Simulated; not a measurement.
# ZnO with nitrogen replacing O — gradients around a point defect

Defect: nitrogen replacing O, cell charge -1, 48 atoms; a supercell of ZnO (wurtzite type, P6_3mc) built from an entry of the Crystallography Open Database (COD), with the ions relaxed around the defect (PBE).

```
Zn N O
1.0
     6.49862    0.00000    0.00000
    -4.87396    8.44195    0.00000
     0.00000    0.00000   10.41142
Zn N O
24 1 23
Direct
  0.17274 0.21835 0.24791
  0.16672 0.22126 0.74704
  0.16722 0.55597 0.25042
  0.16684 0.55577 0.75134
  0.17165 0.89618 0.24764
  0.16721 0.88984 0.74689
  0.65470 0.21848 0.24778
  0.66537 0.22150 0.74694
  0.66386 0.55241 0.24881
  0.66687 0.55582 0.75149
  0.66938 0.89180 0.24663
  0.66708 0.88914 0.75177
  0.33328 0.11108 0.00685
  0.33317 0.11081 0.49281
  0.33127 0.44177 0.00112
  0.33309 0.44444 0.49987
  0.33193 0.77924 0.00160
  0.33505 0.77848 0.49930
  0.83548 0.11384 0.00140
  0.83289 0.11065 0.49795
  0.83124 0.44157 0.00104
  0.83412 0.44518 0.49952
  0.83691 0.77908 0.00179
  0.83177 0.77718 0.49862
  0.33293 0.11069 0.19058
  0.33332 0.11099 0.68569
  0.33140 0.44559 0.19077
  0.33429 0.44560 0.69069
  0.33344 0.77625 0.19120
  0.33475 0.77748 0.69027
  0.83556 0.11414 0.19089
  0.83205 0.10947 0.68904
  0.83734 0.44633 0.19086
  0.83437 0.44593 0.69046
  0.82945 0.77412 0.19149
  0.83129 0.77718 0.68980
  0.16537 0.22391 0.44273
  0.16593 0.22251 0.93550
  0.16765 0.55624 0.44162
  0.16689 0.55584 0.94112
  0.16384 0.88536 0.44256
  0.16557 0.88764 0.93559
  0.67079 0.22432 0.44267
  0.66782 0.22244 0.93548
  0.66566 0.55484 0.44047
  0.66657 0.55545 0.94142
  0.66670 0.88859 0.43889
  0.66719 0.88925 0.94177
```

Sites (sets of like atoms) are named by element and the number of their first atom in this list.

The defect sits at fractional position (0.3329, 0.1107, 0.1906).

Level of theory: DFT, r2SCAN, plane waves and PAW, scalar-relativistic, 500 eV cutoff, Γ-centred 3×2×2 k-points, Fermi–Dirac smearing 0.01 eV, cell charge -1.

V_zz is the principal component of the electric field gradient with the largest magnitude, η = (V_xx − V_yy)/V_zz and C_Q = eQV_zz/h.

Moments used: Q(14N) = 20.44 mb; Q(67Zn) = 122.0 mb; Q(17O) = -25.58 mb.

The last gradient column comes from a run on the pure host: its own cell of 4 atoms at the same lattice, r2SCAN, 12×12×7 k-points, ions relaxed with PBE. Small differences can come from the two k-meshes.

**Question.** What gradients do the nuclei at and around the defect feel?

**Answer.** The run is not spin-polarised.

```tsv
site	atoms alike	distance (Å)	to the next image (Å)	V_zz (10²¹ V/m²)	η	C_Q (MHz)	V_zz (η) in the pure host
N	1	0.00	6.50	-0.39	0.74	-0.190	O -0.27 (0.00)
Zn5	1	1.91	6.77	-7.22	0.20	-21.3	0.53 (0.00)
Zn1	1	1.91	5.05	-7.17	0.26	-21.2	0.53 (0.00)
Zn7	1	1.91	5.05	-7.19	0.26	-21.2	0.53 (0.00)
Zn13	1	1.91	6.77	-6.81	0.03	-20.1	0.53 (0.00)
Zn14	1	3.15	7.22	2.09	0.02	6.16	0.53 (0.00)
O37	1	3.24	5.60	-1.26	0.39	0.780	-0.27 (0.00)
O41	1	3.24	7.23	-1.25	0.36	0.772	-0.27 (0.00)
O43	1	3.24	5.60	-1.28	0.43	0.790	-0.27 (0.00)
O34	1	6.14	6.15	-0.54	0.21	0.335	-0.27 (0.00)
Zn4	1	6.75	6.75	-0.13	0.71	-0.383	0.53 (0.00)
```

The nearest sites are listed, then the nearest (where missing) and the farthest of each element: 11 of 48 sites, with |V_zz| up to 1.80 on the others.

Against the pure host, among the host's own atoms, the gradient tensor moves most on Zn13 at 1.91 Å, by 7.34 along its most changed direction (V_zz from 0.53 to -6.81); on Zn4, the farthest listed (6.75 Å), it moves by 0.47. On Zn5, Zn1, Zn7 and Zn4 the largest value lies along another axis than in the host, so the two V_zz can't be compared directly. On Zn13 the defect's part outweighs the host's, and V_zz turns sign along the same axis.

The impurity has 4 Zn at 1.91 Å; also 1 Zn at 3.15 Å.

The defect repeats with the cell of 48 atoms, so it feels its images. O34 and Zn4 lie about as near to a second image as to the first, so V_zz and η there (zeros too) aren't those beside a lone defect. The shape of the repeated cell lowers the symmetry of the defect's site from 3m to 1, so η and the spread among like neighbours partly reflect the cell. A uniform background compensates the cell's charge. With these PAW files V_zz is typically within 2 to 3 % of all-electron values, but misses above 10 % occur on Zn. With a gap of 0.5 eV on this mesh, small gradients can still move by 0.1 × 10²¹ V/m² or more as the k-mesh gets denser.

Cost: of two timed runs behind this (inputs of 4 to 48 atoms), the shorter took 44 s of wall time and the longer 2.5 min, on 1 to 4 threads of Arm Neoverse N1 or Arm Neoverse V1. Launch command of the longer: `dft run input.yaml --threads 4 --pin off --max-ram 8192MiB --backend cpu --events-out ev --progress --plain --runs-dir out`. The machines were shared, so the times are rough. The program was a development build.
